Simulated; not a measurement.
# ZnSnN2: how the settings move a single-point run

Aim: see which settings change the result for ZnSnN2, by how much, and at what cost. The cell is built on a prototype (ordering on zincblende) and needn't be the phase found in nature.

Computed with an electronic-structure code (reference: DFT, PBEsol, plane waves, PAW, unless a step's input says otherwise).

3 further runs of the same task are left out: 2 for a known fault of the program, 1 that didn't finish.

## (1) The structure to begin with

The structure is trigonal, space group R3m (No. 160). The conventional cell has a = 3.388 Å, b = 3.388 Å, c = 16.408 Å, α = 90.00°, β = 90.00°, γ = 120.00°. Zn (site symmetry 3m) is surrounded by 4 N at 2.03 to 2.11 Å. Sn (site symmetry 3m) is surrounded by 4 N at 2.01 to 2.11 Å. N (site symmetry 3m) is surrounded by 1 Sn at 2.01 Å and 3 Zn at 2.03 Å. N (site symmetry 3m) has 1 Zn at 2.11 Å and 3 Sn at 2.11 Å as nearest neighbours.

Coordinates:

```cif
data_structure
_symmetry_space_group_name_H-M 'P 1'
_symmetry_Int_Tables_number 1
_cell_length_a 5.8084
_cell_length_b 5.8084
_cell_length_c 5.8084
_cell_angle_alpha 33.911
_cell_angle_beta 33.911
_cell_angle_gamma 33.911
_cell_volume 54.36
loop_
_atom_site_label
_atom_site_type_symbol
_atom_site_fract_x
_atom_site_fract_y
_atom_site_fract_z
_atom_site_occupancy
Zn1 Zn 0.00548 0.00548 0.00548 1
Sn1 Sn 0.49509 0.49509 0.49509 1
N1 N 0.37230 0.37230 0.37230 1
N2 N 0.87713 0.87713 0.87713 1
```

## (2) Baseline

The input, input.yaml:

```yaml
crystal:
  lattice:
    - [1.6938911208, 0.9779684946, 5.4691800158]
    - [-1.6938911208, 0.9779684946, 5.4691800158]
    - [0.0, -1.9559369891, 5.4691800158]
  atoms:
    - { symbol: Zn, position: [1.0054824419, 0.0054824419, 0.0054824419] }
    - { symbol: Sn, position: [0.4950926469, 0.4950926469, 0.4950926469] }
    - { symbol: "N", position: [0.3722977454, 0.3722977454, 0.3722977454] }
    - { symbol: "N", position: [0.8771271658, 0.8771271658, 0.8771271658] }
kpoints:
  mp_grid: { grid: [6, 6, 6] }
hamiltonian:
  xc: pbesol
scf:
  occupations: { method: fermi_dirac, width: 0.02 }
  n_extra_bands: 5
output:
  forces: true
  stress: true
  eigenvalues: true
  write_density: true
  write_potential: true
  elf: true
  volumetric_format: npy
```

On the command line:

```
> dft run input.yaml --threads 4 --pin off --max-ram 3686MiB --backend cpu --events-out ev --progress --plain --runs-dir out
```

Output, shortened:

```text
Warning: RAYON_NUM_THREADS=4 ignored (pool sized by the plan → 4); use --threads N
[...]
scf.n_extra_bands = 5 over 18 filled bands (N_el = 36.0): the run solves 23 bands
[...]
Pseudopotentials: kind: paw
Pseudopotential: Zn, paw, valence charge 12, recommended cutoff 420 eV (normal), Zn.paw
Pseudopotential: Sn, paw, valence charge 14, recommended cutoff 420 eV (normal), Sn.paw
Pseudopotential: N, paw, valence charge 5, recommended cutoff 420 eV (normal), N.paw
Functional definition: PBEsol
[...]
Crystal: 4 atoms, lattice volume = 54.361 Å³
Basis set: ecut = 420 eV, 1075 PW (Γ), FFT grids on a1−a2, a2, −a2+a3, exchange–correlation on 48×80×48 points (8 copies of the dense FFT grid, shifted against one another)
Bands: 23, of which v1, the nominal top of the filled ones, is band 18 counted from 1 (17 counted from 0)
Symmetry: 6 space group operations
Space group: R3m (ITA 160), of the structure as read, at distance tolerance 3.8e-5 Å
k-points: 32 of 216 (time reversal used)
[...]
SCF iter   1: F=—  HF=-9987.418094 eV  |F-HF|=—  |Δ(HF+E_count)|=         —  Δρ=1.25e-2  dr2=8.97e-2  ethr=1.77e-3  ⟨swp⟩=6.1  Hψ=3711  notcnv=0
[...]
SCF iter   9: F=-9987.392577 eV  HF=-9987.392577 eV  |F-HF|=1.34e-8  |Δ(HF+E_count)|=   5.21e-8  Δρ=3.55e-6  dr2=2.13e-8  ethr=2.78e-10  ⟨swp⟩=13.0  Hψ=5192  notcnv=0
[...]
SCF converged after 9 iterations
Free energy (F): -9987.392577 eV
[...]
E sigma→0 (E₀):  -9987.392185 eV
Entropy (-TS):   -0.000784 eV (-0.196 meV/atom)
Fermi energy:    10.272745 eV
[...]
--- Forces (eV/Å), atoms counted from 1 ---
  atom   1  Zn    -0.00000000     0.00000000     0.01045904
  atom   2  Sn     0.00000000     0.00000000     0.00917611
  atom   3  N      0.00000000    -0.00000000    -0.18850329
  atom   4  N      0.00000000     0.00000000     0.16888767
[...]
--- Stress (GPa, compression-positive) ---
       -0.794665       0.000000       0.000000
        0.000000      -0.794665       0.000000
        0.000000       0.000000      -0.393279
  P = ⅓ Tr σ = -0.6609 GPa (-6.609 kbar)
--- Band table (eV; the first three rows and the last of 32) ---
  k-point 0: bands = ["-11.7329", "-11.6535", "-11.6535", "-11.4142", "-11.4142", "-6.4422", "-3.6342", "2.7631", "4.0723", "4.0723", "4.3669", "4.7315", "4.7315", "7.5715", "7.5715", "9.0884", "9.5349", "10.2934", "10.2934", "13.1369", "16.7647", "17.1672", "17.1672"]
[...]
```

Run time: 1.5 s. Hardware: 4 threads of an x86-64 CPU, shared host; peak memory 0.46 GiB.

## (3) Changing settings: ecutrho_ratio 12

input.yaml, as its differences from that of step 2:

```diff
@@ -17,2 +17,3 @@
   n_extra_bands: 5
+  max_iter: 92
 output:
@@ -21,5 +22,3 @@
   eigenvalues: true
-  write_density: true
-  write_potential: true
-  elf: true
-  volumetric_format: npy
+basis:
+  ecutrho_ratio: 12
```

On the command line:

```
> dft run input.yaml --threads 4 --pin off --max-ram 3686MiB --backend cpu --events-out ev --progress --plain --runs-dir out
```

Output, shortened:

```text
Warning: RAYON_NUM_THREADS=4 ignored (pool sized by the plan → 4); use --threads N
[...]
scf.n_extra_bands = 5 over 18 filled bands (N_el = 36.0): the run solves 23 bands
[...]
[... 5 set-up lines as earlier in the session ...]
[...]
Crystal: 4 atoms, lattice volume = 54.361 Å³
Basis set: ecut = 420 eV, 1075 PW (Γ), FFT grids on a1−a3, a2−a3, a3, exchange–correlation on 80×80×144 points (8 copies of the dense FFT grid, shifted against one another)
Bands: 23, of which v1, the nominal top of the filled ones, is band 18 counted from 1 (17 counted from 0)
[... 1 set-up line as earlier in the session ...]
[...]
SCF iter   1: F=—  HF=-9987.418115 eV  |F-HF|=—  |Δ(HF+E_count)|=         —  Δρ=1.25e-2  dr2=8.97e-2  ethr=1.77e-3  ⟨swp⟩=6.1  Hψ=3681  notcnv=0
[...]
SCF iter   9: F=-9987.392570 eV  HF=-9987.392570 eV  |F-HF|=1.04e-8  |Δ(HF+E_count)|=   4.09e-8  Δρ=3.14e-6  dr2=1.74e-8  ethr=2.78e-10  ⟨swp⟩=8.8  Hψ=3140  notcnv=0
[...]
SCF converged after 9 iterations
Free energy (F): -9987.392570 eV
[...]
E sigma→0 (E₀):  -9987.392178 eV
Entropy (-TS):   -0.000784 eV (-0.196 meV/atom)
Fermi energy:    10.272764 eV
[...]
--- Forces (eV/Å), atoms counted from 1 ---
  atom   1  Zn    -0.00000000     0.00000000     0.01046176
  atom   2  Sn     0.00000000     0.00000000     0.00917908
  atom   3  N      0.00000000    -0.00000000    -0.18850859
  atom   4  N      0.00000000     0.00000000     0.16889595
[...]
--- Stress (GPa, compression-positive) ---
       -0.794624       0.000000       0.000000
        0.000000      -0.794624       0.000000
        0.000000       0.000000      -0.393219
  P = ⅓ Tr σ = -0.6608 GPa (-6.608 kbar)
--- Band table (eV; the first three rows and the last of 32) ---
[... band rows left out ...]
[...]
```

Run time: 1.3 s. Hardware: 4 threads of an x86-64 CPU, shared host; peak memory 0.54 GiB.

Changing the numerical grids leaves the energy as it was (0.0 meV/atom).

## (4) Changing settings: occupations.method cold, occupations.width 0.001

input.yaml, as its differences from that of step 2:

```diff
@@ -15,3 +15,3 @@
 scf:
-  occupations: { method: fermi_dirac, width: 0.02 }
+  occupations: { method: cold, width: 0.001 }
   n_extra_bands: 5
@@ -21,5 +21 @@
   eigenvalues: true
-  write_density: true
-  write_potential: true
-  elf: true
-  volumetric_format: npy
```

On the command line:

```
> dft run input.yaml --threads 4 --pin off --max-ram 3686MiB --backend cpu --events-out ev --progress --plain --runs-dir out
```

Output, shortened:

```text
Warning: RAYON_NUM_THREADS=4 ignored (pool sized by the plan → 4); use --threads N
[...]
scf.n_extra_bands = 5 over 18 filled bands (N_el = 36.0): the run solves 23 bands
[...]
[... 5 set-up lines as earlier in the session ...]
[...]
Crystal: 4 atoms, lattice volume = 54.361 Å³
Basis set: ecut = 420 eV, 1075 PW (Γ), FFT grids on a1−a3, a2−a3, a3, exchange–correlation on 48×48×80 points (8 copies of the dense FFT grid, shifted against one another)
Bands: 23, of which v1, the nominal top of the filled ones, is band 18 counted from 1 (17 counted from 0)
[... 1 set-up line as earlier in the session ...]
[...]
SCF converged after 6 iterations
Stability not checked: this state was not tested for a lower state beside it, because cold or Methfessel-Paxton smearing, or corrected tetrahedra, fill the levels in a way that the test cannot read (fill_not_monotonic; see scf.lower_state_search)
Free energy (F): -9987.392013 eV
[...]
E sigma→0 (E₀):  -9987.392012 eV
Entropy (-TS):   -0.000003 eV (-0.001 meV/atom)
Fermi energy:    10.261752 eV
[...]
--- Forces (eV/Å), atoms counted from 1 ---
  atom   1  Zn    -0.00000000     0.00000000     0.01004098
  atom   2  Sn     0.00000000     0.00000000     0.00875855
  atom   3  N      0.00000000    -0.00000000    -0.18830223
  atom   4  N      0.00000000     0.00000000     0.16942031
[...]
--- Stress (GPa, compression-positive) ---
       -0.793425       0.000000       0.000000
        0.000000      -0.793425       0.000000
        0.000000       0.000000      -0.399303
  P = ⅓ Tr σ = -0.6621 GPa (-6.621 kbar)
--- Band table (eV; the first three rows and the last of 32) ---
[... band rows left out ...]
[...]
```

Run time: 0.98 s. Hardware: 4 threads of an x86-64 CPU, shared host; peak memory 0.45 GiB.

Changing the smearing hardly moves the energy: 0.0 meV/atom.

## (5) Changed: mp_grid.shift [0.5, 0.5, 0.5]

input.yaml, as its differences from that of step 2:

```diff
@@ -11,3 +11,3 @@
 kpoints:
-  mp_grid: { grid: [6, 6, 6] }
+  mp_grid: { grid: [6, 6, 6], shift: [0.5, 0.5, 0.5] }
 hamiltonian:
@@ -21,5 +21 @@
   eigenvalues: true
-  write_density: true
-  write_potential: true
-  elf: true
-  volumetric_format: npy
```

On the command line:

```
> dft run input.yaml --threads 4 --pin off --max-ram 3686MiB --backend cpu --events-out ev --progress --plain --runs-dir out
```

Output, shortened:

```text
Warning: RAYON_NUM_THREADS=4 ignored (pool sized by the plan → 4); use --threads N
[...]
scf.n_extra_bands = 5 over 18 filled bands (N_el = 36.0): the run solves 23 bands
[...]
[... 5 set-up lines as earlier in the session ...]
[...]
Crystal: 4 atoms, lattice volume = 54.361 Å³
Basis set: ecut = 420 eV, 1075 PW (Γ), FFT grids on a1−a3, a2−a3, a3, exchange–correlation on 48×48×80 points (8 copies of the dense FFT grid, shifted against one another)
Bands: 23, of which v1, the nominal top of the filled ones, is band 18 counted from 1 (17 counted from 0)
[... 1 set-up line as earlier in the session ...]
[...]
SCF iter   1: F=—  HF=-9987.417722 eV  |F-HF|=—  |Δ(HF+E_count)|=         —  Δρ=1.24e-2  dr2=8.94e-2  ethr=1.77e-3  ⟨swp⟩=6.0  Hψ=3249  notcnv=0
[...]
SCF iter   6: F=-9987.392159 eV  HF=-9987.392159 eV  |F-HF|=3.63e-9  |Δ(HF+E_count)|=   1.07e-6  Δρ=1.41e-5  dr2=8.40e-8  ethr=2.78e-10  ⟨swp⟩=8.1  Hψ=3372  notcnv=0
[...]
SCF converged after 6 iterations
Free energy (F): -9987.392159 eV
[...]
E sigma→0 (E₀):  -9987.391801 eV
Entropy (-TS):   -0.000716 eV (-0.179 meV/atom)
Fermi energy:    10.302216 eV
[...]
--- Forces (eV/Å), atoms counted from 1 ---
  atom   1  Zn    -0.00000000     0.00000000     0.01961385
  atom   2  Sn     0.00000000    -0.00000000    -0.02296110
  atom   3  N      0.00000000    -0.00000000    -0.17636952
  atom   4  N      0.00000000     0.00000000     0.17970333
[...]
--- Stress (GPa, compression-positive) ---
       -0.773327       0.000000       0.000000
        0.000000      -0.773327       0.000000
        0.000000       0.000000      -0.542639
  P = ⅓ Tr σ = -0.6964 GPa (-6.964 kbar)
--- Band table (eV; the first three rows and the last of 28) ---
[... band rows left out ...]
[...]
```

Run time: 0.96 s. Hardware: 4 threads of an x86-64 CPU, shared host; peak memory 0.43 GiB.

Changing the k-point mesh hardly moves the energy: +0.1 meV/atom.

## (6) Changing settings: occupations.method methfessel_paxton, occupations.width 0.2

input.yaml, as its differences from that of step 2:

```diff
@@ -15,3 +15,3 @@
 scf:
-  occupations: { method: fermi_dirac, width: 0.02 }
+  occupations: { method: methfessel_paxton, width: 0.2 }
   n_extra_bands: 5
@@ -21,5 +21 @@
   eigenvalues: true
-  write_density: true
-  write_potential: true
-  elf: true
-  volumetric_format: npy
```

On the command line:

```
> dft run input.yaml --threads 4 --pin off --max-ram 3686MiB --backend cpu --events-out ev --progress --plain --runs-dir out
```

Output, shortened:

```text
Warning: RAYON_NUM_THREADS=4 ignored (pool sized by the plan → 4); use --threads N
[...]
scf.n_extra_bands = 5 over 18 filled bands (N_el = 36.0): the run solves 23 bands
[...]
[... 5 set-up lines as earlier in the session ...]
[...]
Crystal: 4 atoms, lattice volume = 54.361 Å³
Basis set: ecut = 420 eV, 1075 PW (Γ), FFT grids on a1−a3, a2−a3, a3, exchange–correlation on 48×48×80 points (8 copies of the dense FFT grid, shifted against one another)
Bands: 23, of which v1, the nominal top of the filled ones, is band 18 counted from 1 (17 counted from 0)
[... 1 set-up line as earlier in the session ...]
[...]
SCF converged after 9 iterations
Stability not checked: this state was not tested for a lower state beside it, because cold or Methfessel-Paxton smearing, or corrected tetrahedra, fill the levels in a way that the test cannot read (fill_not_monotonic; see scf.lower_state_search)
Free energy (F): -9987.392779 eV
[...]
E sigma→0 (E₀):  -9987.392803 eV
Entropy (-TS):   0.000096 eV (0.024 meV/atom)
Fermi energy:    10.283429 eV
[...]
--- Forces (eV/Å), atoms counted from 1 ---
  atom   1  Zn    -0.00000000     0.00000000     0.01269677
  atom   2  Sn     0.00000000     0.00000000     0.01150644
  atom   3  N      0.00000000    -0.00000000    -0.19174421
  atom   4  N      0.00000000     0.00000000     0.16756200
[...]
--- Stress (GPa, compression-positive) ---
       -0.810769       0.000000       0.000000
        0.000000      -0.810769       0.000000
        0.000000       0.000000      -0.373717
  P = ⅓ Tr σ = -0.6651 GPa (-6.651 kbar)
--- Band table (eV; the first three rows and the last of 32) ---
[... band rows left out ...]
[...]
```

Wall time 1.2 s (4 threads of an x86-64 CPU, shared host); peak memory 0.44 GiB.

Changing the smearing leaves the energy as it was (-0.2 meV/atom).

## (7) Changing settings: occupations.method cold, occupations.width 0.5

input.yaml, as its differences from that of step 2:

```diff
@@ -15,3 +15,3 @@
 scf:
-  occupations: { method: fermi_dirac, width: 0.02 }
+  occupations: { method: cold, width: 0.5 }
   n_extra_bands: 5
@@ -21,5 +21 @@
   eigenvalues: true
-  write_density: true
-  write_potential: true
-  elf: true
-  volumetric_format: npy
```

On the command line:

```
> dft run input.yaml --threads 4 --pin off --max-ram 3686MiB --backend cpu --events-out ev --progress --plain --runs-dir out
```

Output, shortened:

```text
Warning: RAYON_NUM_THREADS=4 ignored (pool sized by the plan → 4); use --threads N
[...]
scf.n_extra_bands = 5 over 18 filled bands (N_el = 36.0): the run solves 23 bands
[...]
[... 5 set-up lines as earlier in the session ...]
[...]
Crystal: 4 atoms, lattice volume = 54.361 Å³
Basis set: ecut = 420 eV, 1075 PW (Γ), FFT grids on a1−a3, a2−a3, a3, exchange–correlation on 48×48×80 points (8 copies of the dense FFT grid, shifted against one another)
Bands: 23, of which v1, the nominal top of the filled ones, is band 18 counted from 1 (17 counted from 0)
[... 1 set-up line as earlier in the session ...]
[...]
SCF converged after 9 iterations
Stability not checked: this state was not tested for a lower state beside it, because cold or Methfessel-Paxton smearing, or corrected tetrahedra, fill the levels in a way that the test cannot read (fill_not_monotonic; see scf.lower_state_search)
Free energy (F): -9987.379204 eV
[...]
E sigma→0 (E₀):  -9987.390629 eV
Entropy (-TS):   0.034274 eV (8.569 meV/atom)
Fermi energy:    10.335855 eV
[...]
--- Forces (eV/Å), atoms counted from 1 ---
  atom   1  Zn    -0.00000000     0.00000000     0.01887585
  atom   2  Sn     0.00000000     0.00000000     0.03472231
  atom   3  N      0.00000000    -0.00000000    -0.21597441
  atom   4  N      0.00000000     0.00000000     0.16235487
[...]
--- Stress (GPa, compression-positive) ---
       -0.978681       0.000000       0.000000
        0.000000      -0.978681       0.000000
        0.000000       0.000000      -0.232100
  P = ⅓ Tr σ = -0.7298 GPa (-7.298 kbar)
--- Band table (eV; the first three rows and the last of 32) ---
[... band rows left out ...]
[...]
```

Run time: 1.1 s. Hardware: 4 threads of an x86-64 CPU, shared host; peak memory 0.45 GiB.

Changing the smearing moves the energy by +0.4 meV/atom (σ→0 values), and the largest force goes from 0.19 to 0.22 eV/Å.

## (8) All runs together

| run | ending | energy change | pressure (GPa) | gap (eV) | force (eV/Å) | cycles | time |
| --- | --- | --- | --- | --- | --- | --- | --- |
| reference | converged | 0 | -0.7 | 0.00 | 0.19 | 9 | 1.5 s |
| 1: ecutrho_ratio 12 | converged | 0.0 meV/atom | -0.7 | 0.00 | 0.19 | 9 | 1.3 s |
| 2: occupations.method cold, occupations.width 0.001 | converged | 0.0 meV/atom (σ→0) | -0.7 | 0.00 | 0.19 | 6 | 0.98 s |
| 3: mp_grid.shift [0.5, 0.5, 0.5] | converged | +0.1 meV/atom | -0.7 | 0.00 | 0.18 | 6 | 0.96 s |
| 4: occupations.method methfessel_paxton, occupations.width 0.2 | converged | -0.2 meV/atom (σ→0) | -0.7 | 0.00 | 0.19 | 9 | 1.2 s |
| 5: occupations.method cold, occupations.width 0.5 | converged | +0.4 meV/atom (σ→0) | -0.7 | 0.00 | 0.22 | 9 | 1.1 s |

Times don't compare one to one where runs were asked for different outputs or read a saved state (see the inputs); cycles may leave out searches for a lower state.

Residual by cycle in the longest SCF loop of each run; runs are numbered as in the table. The quantity is the density residual dr2, in eV.

| cycle | reference | run 1 | run 2 | run 3 | run 4 | run 5 |
| --- | --- | --- | --- | --- | --- | --- |
| 1 | 0.0897 | 0.0897 | 0.0897 | 0.0894 | 0.0896 | 0.0905 |
| 2 | 0.022 | 0.0219 | 0.00593 | 0.00638 | 0.0218 | 0.022 |
| 3 | 7.7e-4 | 7.7e-4 | 1.8e-4 | 1.7e-4 | 7.7e-4 | 7.5e-4 |
| 4 | 3.1e-4 | 3.1e-4 | 3.9e-5 | 3.8e-5 | 3.0e-4 | 2.8e-4 |
| 5 | 1.0e-4 | 1.0e-4 | 2.0e-6 | 3.7e-6 | 9.7e-5 | 8.3e-5 |
| 6 | 2.4e-5 | 1.9e-5 | 7.2e-8 | 8.4e-8 | 1.9e-5 | 1.5e-5 |
| 7 | 2.8e-6 | 2.4e-6 | - | - | 2.2e-6 | 1.5e-6 |
| 8 | 2.6e-7 | 2.2e-7 | - | - | 2.0e-7 | 1.1e-7 |
| 9 | 2.1e-8 | 1.7e-8 | - | - | 1.6e-8 | 6.6e-9 |

**Reading.** Semilocal functionals close small gaps, so the missing gap need not be the real solid's.
